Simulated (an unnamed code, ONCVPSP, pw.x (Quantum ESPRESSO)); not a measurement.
# From atom to crystal: ONCV potential for zinc

ONCVPSP 4.0.1.1 (patched build) input, shortened (lines: element, Z, core and valence counts, functional; n l f; lmax; l rc ep ncon nbas qcut; lloc lpopt rc5 dvloc0; l nproj debl; icmod fcfact rcfact), PBE, scalar-relativistic:

```
  Zn 30.00    5    3        4      upf
    1    0    2.00
    2    0    2.00
    2    1    6.00
    3    0    2.00
    3    1    6.00
    3    2   10.00
    4    0    1.50
    4    1    0.50
    2
    0    1.75    0.00    4    7    3.70
    1    2.30    0.00    4    9    3.70
    2    1.32    0.00    4    8   11.80
    4    4    1.05    4.00
    0    2    2.30
    1    3    3.30
    2    1    1.20
    3    1.75    1.75
```

Atomic tests: cutoffs needed: 57 Ha and 63 Ha (the cutoffs (Ha) at which the residual kinetic energy of the hardest occupied pseudo-wave falls to 1 and 0.1 mHa per electron); ghost test: no bound ghost flagged; GHOST(+) flagged for s at 103.9 eV; configuration tests: 1 of 4 tests not solved or not reliable.

Crystal test: fcc Zn in pw.x 7.5, no spin, 14³ k-points, Fermi–Dirac smearing 0.01 Ry, cutoffs 150/600 Ry. The reference is all-electron LAPW (unnamed code) with the same functional, mesh and smearing; V0 and B0 come from Birch–Murnaghan fits to the pressures at five volumes. Errors are pseudo minus all-electron; Δ is the rms difference of the E(V) curves that follow from these fits, minima aligned, over ±6 % about the mean V0. Mesh and smearing are coarse, so the numbers serve the comparison and aren't converged zero-temperature values; the lattice is a test structure that the element need not adopt.

All-electron: a0 = 3.931 Å (V0 = 15.18 Å³/atom), B0 = 69.9 GPa.

Question: How far does the potential miss the all-electron equation of state?

Answer: mean pressure error (GPa): +0.56; a0 (Å): 3.942; a0 error (%): +0.29; B0 error (%): +4.9; Δ (meV/atom): 2.0. Atomic configuration tests: 1 of 4 tests not solved or not reliable.

```
V (Å³/atom)  P all-electron (GPa)  P pseudo (GPa)
     14.479                  3.75            4.52
     14.860                  1.59            2.36
     15.241                 -0.27            0.35
     15.622                 -1.85           -1.45
     16.003                 -3.21           -2.97
```

Question: At the middle volume, how do free energy and pressure move when the wave cutoff is lowered (ecutrho kept at four times it)?

Answer:

| cutoff (Ry) | shift of F (meV/atom) | shift of P (GPa) |
| --- | --- | --- |
| 68 | +55800.3 | -2086.08 |
| 90 | +7124.2 | -491.69 |
| 120 | +106.5 | -16.57 |

The run at the middle volume (104 k-points, 8 iterations) took about 2.6 min on one core of a shared host (Neoverse-N1, 64 threads, 124 GiB, load 55).
